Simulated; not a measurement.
# A plane-wave run on Ba2GaH3NO6

Input file of the program:

```yaml
crystal:
  lattice:
    - [3.376528, 6.133773, -0.098061]
    - [-3.570733, 6.245897, 0.078576]
    - [-0.097253, -0.006194, 3.970862]
  atoms:
    - { symbol: Ba, position: [0.340413, 0.335921, 0.009139] }
    - { symbol: Ba, position: [0.655598, 0.672923, 0.003424] }
    - { symbol: O, position: [0.186058, 0.994938, 0.983345] }
    - { symbol: O, position: [6.4e-05, 0.821662, 0.006731] }
    - { symbol: O, position: [0.822028, 0.176565, 0.003833] }
    - { symbol: "N", position: [0.000382, 0.003589, 0.982828] }
    - { symbol: O, position: [0.453871, 0.551496, 0.493817] }
    - { symbol: O, position: [0.550724, 0.00299, 0.494737] }
    - { symbol: O, position: [0.005274, 0.446396, 0.503553] }
    - { symbol: H, position: [0.307847, 0.700973, 0.49976] }
    - { symbol: H, position: [0.697894, 0.008399, 0.493281] }
    - { symbol: H, position: [0.006314, 0.301368, 0.499572] }
    - { symbol: Ga, position: [0.762653, 0.194947, 0.422414] }
kpoints:
  mp_grid: { grid: [3, 3, 5], shift: [0.0, 0.0, 0.5] }
magnetization:
  spin_polarized: false
scf:
  occupations: { method: cold, width: 0.0184 }
  lower_state_search: "off"
  max_iter: 200
hamiltonian:
  pseudopotentials: { kind: paw }
  xc: { exchange: r2scan, correlation: pbesol }
basis:
  ecutwfc: 500
  fft_grid_basis: typed
output:
  forces: true
  stress: true
  eigenvalues: true
  populations: true
  elf: true
  write_potential: true
  volumetric_format: npy
  dos:
    e_range: [-12, 8]
    de: 0.05
    projected: { site_lists: { Ba: [Ba], Ga: [Ga], H: [H], "N": ["N"], O: [O] } }
checkpoint:
  read: saved_state
```

The run starts from an earlier solution of this cell. 

Excerpt of what it printed:

```
SCF iter   1: F=—  Δρ=2.01e-3  dr2=9.62e-4  dr2_τ=1.38e-3
SCF iter   2: F=—  S|Δr|=    0.00e0  Δρ=5.02e-4  dr2=3.35e-4  dr2_τ=1.47e-5
SCF iter   3: F=—  S|Δr|=    0.00e0  Δρ=4.39e-4  dr2=2.76e-4  dr2_τ=7.01e-6
SCF iter   4: F=—  S|Δr|=    0.00e0  Δρ=4.05e-4  dr2=2.15e-4  dr2_τ=5.96e-6
SCF iter   5: F=—  S|Δr|=    0.00e0  Δρ=4.01e-4  dr2=2.09e-4  dr2_τ=5.12e-6
SCF iter   6: F=—  S|Δr|=    0.00e0  Δρ=3.16e-4  dr2=1.32e-4  dr2_τ=3.62e-6
SCF iter   7: F=—  S|Δr|=    0.00e0  Δρ=2.34e-4  dr2=7.67e-5  dr2_τ=1.82e-6
SCF iter   8: F=—  S|Δr|=    0.00e0  Δρ=1.48e-4  dr2=4.08e-5  dr2_τ=7.94e-7
SCF iter   9: F=—  S|Δr|=    0.00e0  Δρ=9.47e-5  dr2=2.16e-5  dr2_τ=4.92e-7
SCF iter  10: F=—  S|Δr|=    0.00e0  Δρ=8.02e-5  dr2=1.60e-5  dr2_τ=3.09e-7
SCF iter  11: F=—  S|Δr|=    0.00e0  Δρ=7.19e-5  dr2=1.21e-5  dr2_τ=2.49e-7
SCF iter  12: F=—  S|Δr|=    0.00e0  Δρ=6.11e-5  dr2=6.89e-6  dr2_τ=2.05e-7
SCF iter  13: F=—  S|Δr|=    0.00e0  Δρ=5.10e-5  dr2=4.72e-6  dr2_τ=1.36e-7
SCF iter  14: F=—  S|Δr|=    0.00e0  Δρ=3.36e-5  dr2=1.77e-6  dr2_τ=5.65e-8
SCF iter  15: F=—  S|Δr|=    0.00e0  Δρ=2.16e-5  dr2=6.73e-7  dr2_τ=2.30e-8
SCF iter  16: F=—  S|Δr|=    0.00e0  Δρ=1.47e-5  dr2=3.68e-7  dr2_τ=1.05e-8
SCF iter  17: F=—  S|Δr|=    0.00e0  Δρ=1.20e-5  dr2=2.50e-7  dr2_τ=7.25e-9
SCF iter  18: F=—  S|Δr|=    0.00e0  Δρ=9.97e-6  dr2=1.78e-7  dr2_τ=5.59e-9
SCF iter  19: F=—  S|Δr|=    0.00e0  Δρ=7.94e-6  dr2=1.07e-7  dr2_τ=3.80e-9
SCF iter  20: F=-19596.2263 eV  S|Δr|=    0.00e0  Δρ=6.02e-6  dr2=5.88e-8  dr2_τ=2.43e-9
Free energy (F): -19596.2263 eV
Harris-Foulkes:  -19596.2263 eV  (|F-HF|=4.48e-8)
Internal energy: -19596.2249 eV  (E = F + TS)
E sigma→0 (E₀):  -19596.2258 eV
Entropy (-TS):   -0.0014 eV (-0.106 meV/atom)
Fermi energy:    8.6360 eV
--- Per-component energies (eV) ---
  E_band       = -375.2401
  E_kinetic    = 1695.8625
  E_local      = -6120.4551  (includes V_loc(G=0)·N_el)
  E_nonlocal   = 868.4755
  E_hartree    = 2494.2739
  E_xc         = -908.1221
  E_vxc        = -1172.1330  (∫ρ·V_xc dr)
  E_paw        = -13622.5766  (= ΣΔE_a)
  E_vpaw       = -732.1827  (= ΣTr[D̂ρ^β])
  E_aug_tail   = 0.0048  (compensation charges beyond the density's cutoff)
  E_vtau       = 96.6419  (kinetic-family band-sum trace: ∫τ·v_τ [+ j·A + Jᵃ·Aᵃ] dr)
  E_ewald      = -4002.3690
  E_core_change = -1.3187  (= ΣΔE_core)
  E_smearing   = -0.0014  (= −TS)
--- Forces (eV/Å), atoms counted from 1 ---
  atom   1  Ba    -1.4567    -1.3700    -0.7283
  atom   2  Ba    -0.3475     0.9810    -0.2118
  atom   3  O      0.3339     1.7258     0.3825
  atom   4  O      0.0553    -0.5002     0.3758
  atom   5  O     -5.7305     1.4246    -3.2952
  atom   6  N      6.9060    -1.4960    -2.1672
  atom   7  O     -2.0880     0.1425     0.2826
  atom   8  O      0.5554     0.8497    -0.1645
  atom   9  O      1.1281    -2.2097    -0.1598
  atom  10  H      2.2552    -0.2590    -0.3520
  atom  11  H      0.0480    -3.3264     0.7088
  atom  12  H     -1.0508     2.4634     0.2465
  atom  13  Ga    -0.6081     1.5740     5.0826
--- Stress (GPa, compression-positive) ---
        3.3352       1.9740       0.2465
        1.9740       2.1293      -1.0931
        0.2465      -1.0931      13.2548
  P = ⅓ Tr σ = 6.2398 GPa (62.398 kbar)
--- Löwdin populations: 13 sites ---
  site symbol       q [e]
     0     Ba      8.1539
     1     Ba      8.1964
     2      O      6.5715
     3      O      6.5967
     4      O      6.4277
     5      N      4.3677
     6      O      6.9891
     7      O      6.9922
     8      O      7.0242
     9      H      0.6525
    10      H      0.7460
    11      H      0.7054
    12     Ga     12.7372
  spilling = 0.0109 (of n_electrons = 77.0000)
```

Origin: a cell with a point defect, so it need not be a known compound. Caveats: many states at the Fermi level without spin polarisation, so a magnetic state may lie lower; the k mesh is coarse if the cell is a metal; atoms or cell far from equilibrium.

Cost: the run behind this (13 atoms in its input) took 1.7 min on 2 threads (processor not recorded). The program was a development build.
